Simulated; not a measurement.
IrRu:

```xyz
2
Lattice="2.7577 0.0000 0.0000 0.0000 2.7577 0.0000 0.0000 0.0000 3.8997" Properties=species:S:1:pos:R:3 pbc="T T T"
Ru    0.0000    0.0000    0.0000
Ir    1.3788    1.3788    1.9499
```

The cell was built by a generator and needn't be a form met in nature.

Program: an electronic-structure code. Alike in all runs: task single point; potentials or basis built-in PAW; cell as given; cutoff (eV) 420; smearing fermi-dirac 0.05 eV; the mesh is coarse, so values aren't converged.

Q: Order these runs on this cell by their pressure, lowest first.
A. level PBEsol0; spin off; k mesh 5 × 5 × 4
B. level HSE06; spin SOC, no magnetisation; k mesh 4 × 4 × 3
C. level B3LYP; spin off; k mesh 5 × 5 × 4

A: A (-34.1 GPa), B (-27.1 GPa), C (-12.7 GPa).

Caveats: all runs use coarse meshes; the PAW data sets come from PBE, with cores solved anew for the run's functional, which leaves a small shift of forces and pressure; the thresholds are loose for stress; so large a pressure means that the cell lies far from this level's equilibrium, or that cutoff or potentials fall short (some runs); the pressure on the cell as given is tens of GPa (some runs).

Wall-clock times with 2 atoms in the input: B3LYP single point, 13 s; PBEsol0 single point, 14 s; HSE06 single point with spin-orbit coupling, 24 s. They ran on one NVIDIA H100 GPU, with 2 threads of AMD EPYC 7R13 (Zen 3). The times give a sense of scale, and aren't a controlled comparison. The hosts were shared, and the program was a development build.
